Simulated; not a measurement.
The structure comes from a relaxation in the same program, started in the CdI2 type, and has space group P-3m1. Whether it is a known phase or the ground state wasn't checked.

An input for ReSe2: DFT, PBE, all-electron LAPW, scalar-relativistic.

```yaml
crystal:
  lattice:
    - [3.1759617161, 0.0, 0.0]
    - [-1.5879808581, 2.7504635276, 0.0]
    - [0.0, 0.0, 7.7452869976]
  atoms:
    - { symbol: Re, position: [0.0, 0.0, 0.0] }
    - { symbol: Se, position: [0.3333333333, 0.6666666667, 0.2297517223] }
    - { symbol: Se, position: [0.6666666667, 0.3333333333, 0.7702482777] }
kpoints:
  mp_grid: { grid: [11, 11, 6] }
  band_path:
    path:
      - [0.0, 0.0, 0.0]
      - [0.5, 0.0, 0.0]
      - [0.3333333333, 0.3333333333, 0.0]
      - [0.0, 0.0, 0.0]
      - [0.0, 0.0, 0.5]
      - [0.5, 0.0, 0.5]
      - [0.3333333333, 0.3333333333, 0.5]
      - [0.0, 0.0, 0.5]
      - [0.5, 0.0, 0.5]
    npoints: 8
scf:
  occupations: { method: fermi_dirac, width: 0.05 }
hamiltonian:
  xc: pbe
  pseudopotentials: { kind: all_electron, lapw: { basis_error: 0.001 } }
output:
  forces: true
  stress: true
  eigenvalues: true
  fatbands: true
  populations: true
  dos: { projected: true, de: 0.2, e_range: [-14, 8] }
```

Set-up and iterations as logged by the program (the results part is left out, to be predicted):

```
Re: projections on atomic orbitals take those of the free atom 1s2 2s2 2p6 3s2 3p6 3d10 4s2 4p6 4d10 4f14 5s2 5p6 5d5 6s2, of charge +0.00 (hamiltonian.pseudopotentials.projection_atoms)
Se: projections on atomic orbitals take those of the free atom 1s2 2s2 2p6 3s2 3p6 3d10 4s2 4p4, of charge +0.00 (hamiltonian.pseudopotentials.projection_atoms)
LAPW: plane waves up to 8.889 Å⁻¹, error target 1.0e-3 eV per atom; small_component_spin mean_spin; Se in spheres of 1.221 Å, 24 of its electrons in bands, Dirac shells []; Re in spheres of 1.334 Å, 45 of its electrons in bands, Dirac shells []
Engine: dft
Pseudopotentials: kind: all_electron
Pseudopotential: Re, LAPW, valence charge 45, Koelling and Harmon's equation, gaussian nucleus
Pseudopotential: Se, LAPW, valence charge 24, Koelling and Harmon's equation, gaussian nucleus
Functional definition: PBE
  parameter kappa = 0.804
  parameter beta = 0.06672455060314922
  exchange = pbe_x(kappa = kappa, mu = beta*pi^2/3)
  correlation = pbe_c(beta = beta)
Crystal: 3 atoms, lattice volume = 67.658 Å³
Basis set: ecut = 301.03175292710483 eV, 819 PW (Γ), exchange–correlation at level 2
Bands: 56, of which v1, the nominal top of the filled ones, is band 47 counted from 1 (46 counted from 0)
Symmetry: 12 space group operations
Space group: P-3m1 (ITA 164), of the structure as read, at distance tolerance 4.1e-5 Å
k-points: 84 of 726
Non-local potential: Re, projectors of the file, none
Non-local potential: Se, projectors of the file, none
Initial density: superposition of atomic densities (chi_scale 0.1, normalization cell, long waves 5 % of neutral atoms (reshape's long-wave potential 1.05 eV rms, cloud 2.71 Å wide))
Initial wavefunctions: plane waves of lowest kinetic energy (no species holds an atomic orbital)
Functional: x = pbe(κ = 0.804, μ = 0.2195149727645171), c = pbe(β = 0.06672455060314922)
iter 1 solved again at ethr=9.55e-4 eV; its pass at ethr=1.00e-1 eV (dr2=8.88e-1 eV) is discarded
SCF iter   1: F=—  HF=-586404.612419 eV  |F-HF|=—  |Δ(HF+E_count)|=         —  Δρ=1.93e-2  dr2=8.89e-1  ethr=9.55e-4  ⟨swp⟩=2.1  Hψ=29123  notcnv=0
iter 2 solved again at ethr=9.28e-5 eV; its pass at ethr=9.55e-4 eV (dr2=8.63e-2 eV) is discarded
SCF iter   2: F=—  HF=-586404.458925 eV  |F-HF|=—  |Δ(HF+E_count)|=   1.53e-1  Δρ=8.53e-3  dr2=8.61e-2  ethr=9.28e-5  ⟨swp⟩=2.0  Hψ=24728  notcnv=0
SCF iter   3: F=—  HF=-586404.416581 eV  |F-HF|=—  |Δ(HF+E_count)|=   4.23e-2  Δρ=2.38e-3  dr2=7.49e-3  ethr=9.26e-5  ⟨swp⟩=3.0  Hψ=15048  notcnv=0
SCF iter   4: F=—  HF=-586404.399642 eV  |F-HF|=—  |Δ(HF+E_count)|=         —  Δρ=9.60e-4  dr2=1.65e-3  ethr=8.05e-6  ⟨swp⟩=2.0  Hψ=13849  notcnv=0
the basis was enlarged: its passes take 374.9 KiB over the memory plan, 1 of 1 planned eigensolver slots
SCF iter   5: F=—  HF=-586404.399010 eV  |F-HF|=—  |Δ(HF+E_count)|=   6.32e-4  Δρ=3.66e-4  dr2=9.74e-5  ethr=1.77e-6  ⟨swp⟩=2.0  Hψ=13849  notcnv=0
SCF iter   6: F=—  HF=-586404.399041 eV  |F-HF|=—  |Δ(HF+E_count)|=   3.10e-5  Δρ=8.31e-5  dr2=4.45e-6  ethr=1.05e-7  ⟨swp⟩=2.3  Hψ=13883  notcnv=0
SCF iter   7: F=—  HF=-586404.399043 eV  |F-HF|=—  |Δ(HF+E_count)|=   1.97e-6  Δρ=2.53e-5  dr2=3.99e-7  ethr=4.79e-9  ⟨swp⟩=3.0  Hψ=14185  notcnv=0
SCF iter   8: F=-586404.399043 eV  HF=-586404.399043 eV  |F-HF|=1.97e-8  |Δ(HF+E_count)|=   2.19e-7  Δρ=7.09e-6  dr2=2.77e-8  ethr=4.29e-10  ⟨swp⟩=3.0  Hψ=14476  notcnv=0
```

Spin polarisation is left out, and whether a magnetic state lies lower isn't shown here.

What pressure will this run report?

0.03 GPa (positive in compression).

How large will the largest force be?

0.005 eV/Å.

Is there a band gap?

none: with an odd electron count and no spin polarisation the bands can't all be full, a metal in this set-up (spin order or a larger cell could open a gap).

Time and hardware: the run behind this (3 atoms in its input) took 36 s on one thread (processor not recorded). The program was a development build.
